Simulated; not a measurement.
Method: DFT PBE, scalar-relativistic, plane waves, PAW. Settings: cutoff 420 eV, Γ-centred meshes spaced at most about 0.3 Å⁻¹, and about 0.25 Å⁻¹ or finer for metals (2π included), Gaussian smearing. No spin polarisation.

Temperature and zero-point effects are left out.

Question: Order these relaxed structures of Ge2Sb by energy, lowest first, with the energy over the lowest of them.
A.

```xyz
6
Lattice="3.1712 -2.7847 0.0000 3.1712 2.7847 0.0000 0.0000 0.0000 8.4563" Properties=species:S:1:pos:R:3 pbc="T T T"
Ge    4.9976   -0.8782    6.3422
Ge    1.3449    0.8782    2.1141
Ge    1.3449   -0.8782    6.3422
Ge    4.9976    0.8782    2.1141
Sb    3.1712    0.0000    0.0000
Sb    3.1712    0.0000    4.2281
```

B.

```xyz
3
Lattice="3.9541 0.0000 0.0000 0.0000 3.9541 0.0000 0.0000 0.0000 4.7193" Properties=species:S:1:pos:R:3 pbc="T T T"
Ge    0.0000    1.9771    2.3597
Ge    1.9771    0.0000    2.3597
Sb    0.0000    0.0000    0.0000
```

C.

```xyz
3
Lattice="4.9990 0.0000 0.0000 -2.4995 4.3293 0.0000 0.0000 0.0000 3.0717" Properties=species:S:1:pos:R:3 pbc="T T T"
Ge    0.0000    2.8862    1.5359
Ge    2.4995    1.4431    1.5359
Sb    0.0000    0.0000    0.0000
```

Answer: A (0 meV/atom), B (16 meV/atom), C (62 meV/atom). Forms: A Cmcm; B P4/mmm; C P6/mmm. Counting all near atoms (for each partner element, those within 1.25 times its shortest distance or 1.15 times the sum of covalent radii, where it is the nearest in units of that sum or under 1.3; a plus sign parts groups by distance over the sum of covalent radii; the shortest distance is added where it exceeds 1.18 times the sum of covalent radii): A has Ge 7, Sb 8; B has Ge 8, Sb 8 from 3.1 Å; C has Ge 11 from 2.9 Å, Sb 2+12. Origin: A, invented, then shaken at random and relaxed again; B and C, invented. Shaken at random and relaxed again, B falls into A, 16 meV/atom lower, so it is a saddle point or a shallow minimum. The lowest form computed isn't among them: it has space group P-3m1 (No. 164), 23.1 Å³/atom and lies 99 meV/atom below the best shown. Even the lowest of the cells shown lies +0.28 eV/atom against the elements.

For metals, differences of a few meV/atom aren't resolved. These runs have no spin–orbit coupling, which can matter for Sb. Cells without such a test can be saddle points. Some types were kept out of the candidates beforehand, so the set may lack a known form.
